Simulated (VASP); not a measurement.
# From VASP inputs to the unnamed code: CdI2 (distorted 1T (CdI2) bulk)

INCAR

```
NBANDS = 20
ENCUT = 520
LCHARG = .TRUE.
ISIF = 2
LWAVE = .FALSE.
NELM = 120
LASPH = .TRUE.
NSW = 0
ISMEAR = -1
EDIFF = 1E-7
SIGMA = 0.02
PREC = Accurate
LELF = .TRUE.
LREAL = .FALSE.
IBRION = -1
GGA = PE
```

KPOINTS

```
KPOINTS created by Atomic Simulation Environment
0
Gamma
6 6 4
0 0 0
```

POSCAR

```
Cd I
 1.0000000000000000
     4.3010999999999999   -0.0001000000000000   -0.0001000000000000
    -2.1507000000000001    3.7547999999999999    0.0030000000000000
    -0.0002000000000000    0.0056000000000000    7.0362000000000000
 Cd  I
   1   2
Cartesian
  2.0231034699999997  3.7433981799999998  7.0285353800000001
 -0.1309022900000000  2.4892852699999994  1.7420099700000000
  2.1204626400000000  1.1909515700000000  5.1830444900000003
```

VASP ran with the recommended PBE PAW datasets (26 valence electrons in the cell).

Task: Translate these files to an unnamed-code input.

Result: 

```yaml
crystal:
  lattice:
    - [4.3011, -0.0001, -0.0001]
    - [-2.1507, 3.7548, 0.003]
    - [-0.0002, 0.0056, 7.0362]
  atoms:
    - { symbol: Cd, position: [0.9682, 0.9955, 0.9985] }
    - { symbol: I, position: [0.3009, 0.6626, 0.2473] }
    - { symbol: I, position: [0.6511, 0.3161, 0.7365] }
kpoints:
  mp_grid: { grid: [6, 6, 4] }
hamiltonian:
  xc: pbe
scf:
  occupations: { method: fermi_dirac, width: 0.02 }
  n_extra_bands: 4
output:
  forces: true
  stress: true
  eigenvalues: true
```

Other inputs would serve too.

|  | VASP | unnamed code |
| --- | --- | --- |
| gap between bands v and c on the k mesh | 2.10 eV | 2.11 eV |
| least direct gap on the k mesh | 2.24 eV | 2.25 eV |
| pressure | -0.5 GPa | -0.6 GPa |
| largest force | 0.46 eV/Å | 0.47 eV/Å |

Each program uses its own PAW datasets. VASP's cell holds 26 valence electrons and the unnamed code's 54. The unnamed code's stress includes a Pulay correction; VASP's doesn't.

The PBE single point behind this (3 atoms in its input) took 2.8 min on one MPI rank of Intel Xeon Platinum 8488C. Command: `mpirun -np 1 vasp_std`. The host was shared with other jobs, which can slow a run.
